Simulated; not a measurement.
# LaP (PbO-type structure)

The computed numbers are results of PBE, scalar-relativistic (no spin polarisation) in a plane-wave PAW code at 420 eV, Γ-centred 8×8×10 mesh, 0.05 eV Gaussian smearing. The datasets are the program's generated set soft_2.

```
CELL_PARAMETERS angstrom
5.21619 0.00000 0.00000
0.00000 5.21619 0.00000
0.00000 0.00000 3.72529
ATOMIC_POSITIONS crystal
La 0.50000 0.00000 0.34975
La 0.00000 0.50000 0.65025
P 0.00000 0.00000 0.00000
P 0.50000 0.50000 0.00000
```

The start was a prototype's sites filled with these elements. The Crystallography Open Database lists the compound in space group Fm-3m (rock salt), so this is a trial structure.

The geometry was relaxed with PBE and stays fixed; the gap of the first row includes a band path, the others are on their meshes. A negative pressure means that the level wants a smaller cell.

```tsv
level	k-mesh	gap (eV)	P (GPa)	f electrons (Löwdin)	rough cost (core-min)
PBE	8×8×10	metal	0.0	0.27	–
PBEsol	8×8×10	metal	-3.0	0.27	0.23
r²SCAN	8×8×10, 500 eV	metal	0.5	0.25	0.6
PBE with spin–orbit coupling	8×8×10	metal	0.0	0.27	2.1
```

Q: And under LDA (8×8×10): gap, pressure?

A: Gap zero (metallic), pressure -4.6 GPa; cost of the order of 14 core-seconds.

**Why the levels differ.**

To first order a pressure P at this geometry moves the equilibrium volume by ΔV/V ≈ P/B0, with B0 = 48 GPa from PBE's equation of state: r²SCAN 0.45/47.7 = +0.9 %, about 25.6 Å³/atom; PBEsol −2.99/47.7 = −6.3 %, about 23.7 Å³/atom; LDA −4.56/47.7 = −9.6 %, about 22.9 Å³/atom (from 25.34). These are estimates, not relaxations, and those over 6 % overshoot where the cell shrinks, since it stiffens.

The pressures rise from LDA over PBEsol to PBE. The gradient terms favour an uneven density and so weaken the binding; PBEsol's are smaller than PBE's, and LDA has none.

Pressures are a third of the stress tensor's trace; costs are rough, on shared cores (Arm Neoverse V2).
